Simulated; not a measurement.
**What a trial cell of TiPd2 relaxes into**

Theory: DFT PBE, scalar-relativistic, plane waves, PAW. Cutoff 420 eV, Γ-centred k mesh, Gaussian smearing, no spin polarisation in the final step.

TiPd2 was placed on the sites of a reported Li2Pt cell (P6/mmm, No. 191), with Ti in place of Pt, Pd in place of Li, at a guessed volume.

```yaml
crystal:
  lattice:
    - [4.37116, 0.00000, 0.00000]
    - [-2.18558, 3.78553, 0.00000]
    - [0.00000, 0.00000, 2.77870]
  atoms:
    - { symbol: Ti, position: [0.00000, 0.00000, 0.00000] }
    - { symbol: Pd, position: [0.33333, 0.66667, 0.50000] }
    - { symbol: Pd, position: [0.66667, 0.33333, 0.50000] }
```

Steps on the 6×6×6 mesh (3 atoms). 4 of 5 steps are shown, and the free energy counts from the last. Trial steps that were taken back and renewals of the plane-wave basis can be among the rows.

| step | ΔF (meV/atom) | V (Å³/atom) | P (GPa) |
| --- | --- | --- | --- |
| 1 | 39.3 | 15.33 | 7.04 |
| 2 | 5.9 | 16.17 | -3.44 |
| 3 | 0.3 | 15.87 | -0.61 |
| 5 | 0.0 | 15.80 | 0.09 |

A final relaxation ran on a 12×12×18 mesh. The relaxed crystal, P6/mmm (No. 191):

Space group P6/mmm (No. 191). a = 4.500 Å, b = 4.500 Å, c = 2.711 Å, α = 90.00°, β = 90.00°, γ = 120.00°
| atom | site | symmetry | x | y | z |
| --- | --- | --- | --- | --- | --- |
| Ti | 1a | 6/mmm | 0.0000 | 0.0000 | 0.0000 |
| Pd | 2d | -6m2 | 0.3333 | 0.6667 | 0.5000 |

```
Volume per atom          : 15.85 Å³
Density                  : 9.11 g/cm³
Energy over the elements : -0.37 eV/atom
Gap on the 12×12×18 mesh : 0 eV (a metal)
```

The zero of energy is the elements' standard structures at the same level; no fitted shifts are applied.

The final run used a 12×12×18 mesh on its 3-atom cell and 0.10 eV smearing. For metals, differences of a few meV/atom aren't resolved.

Symmetry constrained the relaxation, so the result can be a saddle point.

Cost: 3 runs of about 0.52 core-minutes in all, on Intel Xeon 6975P-C (Granite Rapids) (shared hosts).